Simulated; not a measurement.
**Notes on NiP**

```
Ni P
1.0
     0.00000    3.34435    0.00000
     3.34435    0.00000    0.00000
     1.67217    1.67217   -2.60276
Ni P
1 1
Direct
  0.00000 0.00000 0.00000
  0.42800 0.42800 0.14400
```

The numbers come from plane-wave PAW DFT: PBE, spin-orbit coupling, 420 eV, 9×9×9 Γ-centred k points, fermi-dirac occupations (width 0.1 eV). Nothing was relaxed.

The state carries no moments; the state need not be the lowest.

**Question.** Is the cell too large or too small?

**Answer.** The pressure is -8.7 GPa (compression positive), so with the atoms held at these fractions the cell would first shrink. The principal stresses -10.5, -10.5, -5.0 GPa differ, so its shape would change too.

**Question.** How is the charge shared?

**Answer.** Bader charges in e: Ni +0.25, P -0.25. In the mean Ni gives up most and P takes most.

**Question.** Where is the largest force?

**Answer.** The largest is on P2 (and as large on other atoms): 0.13 eV/Å, components (0.00, 0.00, 0.13). It makes 180° with the line to a nearest neighbour, Ni1 at 2.23 Å, pointing away from it.

**Question.** Is it stable against the elements?

**Answer.** -0.07 eV an atom against the elements' usual phases (free molecules for gases, crystals otherwise, with no correction for O₂ or N₂), so it is bound against them; other compounds may still compete. Relaxing would lower it.

**Question.** Is there a gap?

**Answer.** It is a metal, with about 1.4 states/eV a cell as the mean within 0.25 eV of the Fermi level, mostly Ni d (47 %) and P p (39 %).

Origin: a known structure type with other elements, at an estimated volume, so it need not be a known compound. Caveats: the SCF threshold is loose for a stress.

Run time: the run behind this (2 atoms in its input) needed 2.1 min (wall time) on 2 threads of Intel Xeon Platinum 8488C (Sapphire Rapids), with a peak memory of 0.95 GiB. The command was `dft run input.yaml --threads 2 --pin off --max-ram 5120MiB --backend cpu --events-out ev --progress --plain --runs-dir out`. The host was shared, so the time is rough. The program was a development build.
